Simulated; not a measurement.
Level of theory: DFT PBE, scalar-relativistic, plane waves, PAW. All cells share a 420 eV cutoff and Γ-centred k meshes spaced at most about 0.3 Å⁻¹ (about 0.25 or finer for metals, 2π included). No spin polarisation.

Temperature and zero-point effects are left out.

Two relaxed structures of Si2Sn3:

A.

```
Si Sn
1.0
     1.89048    1.09147    9.73432
    -1.89048    1.09147    9.73432
     0.00000   -2.18293    9.73432
Si Sn
2 3
Direct
  0.18430 0.18430 0.18430
  0.81570 0.81570 0.81570
  0.41426 0.41426 0.41426
  0.00000 0.00000 0.00000
  0.58574 0.58574 0.58574
```

B.

```
Si Sn
1.0
     3.65098    0.00000    0.00000
    -1.82549    3.16184    0.00000
     0.00000    0.00000   21.19492
Si Sn
4 6
Cartesian
  0.0000 2.1079 14.0896
  0.0000 2.1079 6.0343
  1.8255 1.0539 15.1607
  1.8255 1.0539 7.1053
  0.0000 2.1079 17.3385
  0.0000 2.1079 1.2719
  0.0000 2.1079 9.2642
  1.8255 1.0539 19.9230
  1.8255 1.0539 3.8564
  1.8255 1.0539 11.9307
```

Question: Which form is favoured at zero pressure, and by what margin per atom?

Answer: A is lower, by 15 meV/atom. A has space group R-3m (No. 166), 24.1 Å³/atom and no gap on its mesh; B has space group P-3m1 (No. 164), 24.5 Å³/atom and no gap. Counting Si atoms around Sn (those within 1.25 times the shortest such distance or 1.15 times the sum of covalent radii, 1.27 where that leaves under three; the shortest distance is added where it exceeds 1.18 times the sum of covalent radii; a slash parts the counts of unlike sites), A has Sn 3 from 3.0 Å/6+2 from 4.9 Å and B has Sn 1 from 4.8 Å/4 from 3.0 Å. Even the lower one lies +0.19 eV/atom against the reference forms of the elements (uncorrected), so neither is stable at this level. Both come from invented guesses.

For metals, differences of a few meV/atom aren't resolved. Cells relaxed within their symmetry can be saddle points.
